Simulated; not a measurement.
**SnIr, relaxation**

The input file (plane waves):

```yaml
crystal:
  lattice:
    - [4.124664, 0.0, 0.0]
    - [-2.062332, 3.572066, 0.0]
    - [0.0, 0.0, 5.269608]
  atoms:
    - { symbol: Ir, position: [0.0, 0.0, 0.0] }
    - { symbol: Ir, position: [0.0, 0.0, 0.5] }
    - { symbol: Sn, position: [0.3333, 0.6667, 0.25] }
    - { symbol: Sn, position: [0.6666, 0.3333, 0.75] }
  symmetry: { tolerance: 0.0003 }
kpoints:
  mp_grid: { grid: [9, 9, 7], shift: [0, 0, 0] }
magnetization:
  spin_polarized: false
scf:
  occupations: { method: fermi_dirac, width: 0.1229 }
  lower_state_search: "off"
hamiltonian:
  pseudopotentials: { kind: paw }
  xc: pbe
basis:
  ecutwfc: 420
  fft_grid_basis: typed
relax:
  max_steps: 40
  cell: { p_target: 0.0 }
  f_tol: 0.03
output:
  forces: true
  stress: true
  eigenvalues: true
  bader: true
  populations: true
  elf: true
  write_potential: true
  volumetric_format: npy
  dos:
    e_range: [-12, 8]
    de: 0.05
    projected: { site_lists: { Ir: [Ir], Sn: [Sn] } }
  write_density: true
checkpoint:
  read: saved_state
```

Run with:

```bash
dft run input.yaml --threads 2 --pin off --max-ram 3584MiB --backend cpu --events-out ev --progress --plain --runs-dir out
```

Origin of the cell: a known structure type with other elements, at an estimated volume, so it need not be a known compound.

The saved state is a converged single point of the same cell.

Output (shortened):

```
SCF iter   1: F=—  HF=-35919.677946 eV  Δρ=1.06e-3  dr2=5.64e-4
SCF iter   2: F=—  HF=-35919.678299 eV  Δρ=5.60e-4  dr2=1.79e-4
SCF iter   3: F=—  HF=-35919.678422 eV  Δρ=8.22e-5  dr2=9.33e-6
SCF iter   4: F=—  HF=-35919.678391 eV  Δρ=2.82e-5  dr2=5.87e-7
SCF iter   5: F=-35919.678391 eV  HF=-35919.678391 eV  Δρ=7.95e-6  dr2=8.65e-8
SCF iter   6: F=-35919.678391 eV  HF=-35919.678391 eV  Δρ=2.87e-6  dr2=1.12e-8
relax step   1: F+E_penalty+E_count = -35919.678391 eV  Δ(F+E_penalty+E_count) = +0.000e0 eV  max|allowed force component| = 1.099e-17 eV/Å  Δτ_max = 0.0000 Å  P = +7.332 GPa  Ω = 77.640 Å³ […]
relax step   2: F+E_penalty+E_count = -35919.817358 eV  Δ(F+E_penalty+E_count) = -1.390e-1 eV  max|allowed force component| = 8.674e-18 eV/Å  Δτ_max = 0.0000 Å  P = -4.007 GPa  Ω = 82.677 Å³ […]
relax step   3: F+E_penalty+E_count = -35919.876367 eV  Δ(F+E_penalty+E_count) = -5.901e-2 eV  max|allowed force component| = 4.626e-18 eV/Å  Δτ_max = 0.0000 Å  P = -1.369 GPa  Ω = 80.810 Å³ […]
relax step   4: F+E_penalty+E_count = -35919.893042 eV  Δ(F+E_penalty+E_count) = -1.667e-2 eV  max|allowed force component| = 2.082e-17 eV/Å  Δτ_max = 0.0000 Å  P = -0.154 GPa  Ω = 79.803 Å³ […]
relax step   5: F+E_penalty+E_count = -35919.893692 eV  Δ(F+E_penalty+E_count) = -6.503e-4 eV  max|allowed force component| = 1.388e-17 eV/Å  Δτ_max = 0.0000 Å  P = -0.065 GPa  Ω = 79.814 Å³ […]
relax step   6: F+E_penalty+E_count = -35919.893721 eV  Δ(F+E_penalty+E_count) = -2.943e-5 eV  max|allowed force component| = 1.272e-17 eV/Å  Δτ_max = 0.0000 Å  P = -0.002 GPa  Ω = 79.779 Å³ […]
relax step   7: F+E_penalty+E_count = -35919.895574 eV  Δ(F+E_penalty+E_count) = -1.853e-3 eV  max|allowed force component| = 4.626e-18 eV/Å  Δτ_max = 0.0000 Å  P = +0.002 GPa  Ω = 79.779 Å³  stress off target by 4.70e-2 GPa […]
SCF 7 converged in 6 iterations: F = -35919.895574 eV  dr2 = 3.01e-12
basis re-selected at this cell: Δ(F+E_penalty+E_count) = -1.853e-3 eV, ΔP = +0.005 GPa vs the last step (what re-selecting the basis moved, of the pressure what is left beyond the Pulay corre […]
SCF converged after 6 iterations
Free energy (F): -35919.895574 eV
Harris-Foulkes:  -35919.895574 eV  (|F-HF|=7.28e-12)
Internal energy: -35919.810626 eV  (E = F + TS)
E sigma→0 (E₀):  -35919.853100 eV
Entropy (-TS):   -0.084948 eV (-21.237 meV/atom)
Fermi energy:    15.796383 eV
--- Per-component energies (eV) ---
  E_band       = -474.628471
  E_kinetic    = 1625.674983
  E_local      = -4617.869405  (includes V_loc(G=0)·N_el)
  E_nonlocal   = 85.263573
  E_hartree    = 2205.962281
  E_xc         = -1299.648862
  E_vxc        = -791.155909  (∫ρ·V_xc dr)
  E_paw        = -26728.542794  (= ΣΔE_a)
  E_vpaw       = -1188.466286  (= ΣTr[D̂ρ^β])
  E_aug_tail   = 0.000119  (compensation charges beyond the density's cutoff)
  E_ewald      = -7190.650522
  E_smearing   = -0.084948  (= −TS)
  Σ components = -35919.895574   (vs F -35919.895574, Δ=0.00e0)
--- Forces (eV/Å), atoms counted from 1 ---
  atom   1  Ir    -0.000000    -0.000000     0.000000
  atom   2  Ir    -0.000000    -0.000000     0.000000
  atom   3  Sn    -0.000000    -0.000000     0.000000
  atom   4  Sn     0.000000     0.000000     0.000000
  max |Σ_I F_I| component: 4.63e-18 eV/Å
--- Stress (GPa, compression-positive) ---
       -0.020308       0.000000       0.000000
        0.000000      -0.020308       0.000000
        0.000000       0.000000       0.047008
  P = ⅓ Tr σ = 0.0021 GPa (0.021 kbar)
--- Relaxed structure (6 steps of the walk, 6 accepted, 1 SCFs on fresh bases) ---
  F+E_penalty+E_count = -35919.895574 eV   max|allowed force component| = 4.626e-18 eV/Å   (the final SCF, on the basis selected at the relaxed cell)
  cell:  # Å, volume = 79.7795 Å³
    - [4.039146, 0.0, 0.0]
    - [-2.019573, 3.498003, 0.0]
    - [0.0, 0.0, 5.646527]
  atoms:
    - { symbol: Ir, position: [-1.387e-17, 0.0, 0.0] }
    - { symbol: Ir, position: [-1.387e-17, 0.0, 0.5] }
    - { symbol: Sn, position: [0.333333, 0.666667, 0.25] }
    - { symbol: Sn, position: [0.666667, 0.333333, 0.75] }
--- Löwdin populations: 4 sites ---
  site symbol       q [e]
     0     Ir     16.9048
     1     Ir     16.9048
     2     Sn     13.9440
     3     Sn     13.9440
  spilling = 0.004876 (of n_electrons = 62.000000)
--- Bader charges: 4 sites ---
  site symbol  charge [e]  shift [e]
     0     Ir     -0.8594     0.0019
     1     Ir     -0.8594     0.0019
     2     Sn      0.8594     0.0019
     3     Sn      0.8594     0.0019
  estimated error of the sums over rays = 4.8e-4 e
```

The starting structure.

Space group P6_3/mmc (No. 194); the run's cell has a = 4.125 Å, b = 4.125 Å, c = 5.270 Å, α = 90.00°, β = 90.00°, γ = 120.00°. Shortest distances: Ir–Ir 2.63 Å, Ir–Sn 2.72 Å, Sn–Sn 3.55 Å.

After:

Space group P6_3/mmc (No. 194); the run's cell has a = 4.039 Å, b = 4.039 Å, c = 5.647 Å, α = 90.00°, β = 90.00°, γ = 120.00°. Shortest distances: Ir–Sn 2.73 Å, Ir–Ir 2.82 Å.

```
Free energy lowered by  : 54.3 meV/atom
Volume change           : 2.76 %
Final pressure          : 0.00 GPa
Relaxation steps listed : 7
Gap on the mesh         : none (metal)
```

Caveats: no moments, though an odd count or open d shells may carry them; no spin-orbit coupling, though heavy elements are present; the relaxation held the start's symmetry, so the end may be a saddle point.

The run took 72 s on 2 threads of Arm Neoverse N1, on a shared host, peak memory 0.48 GiB, from a saved density.
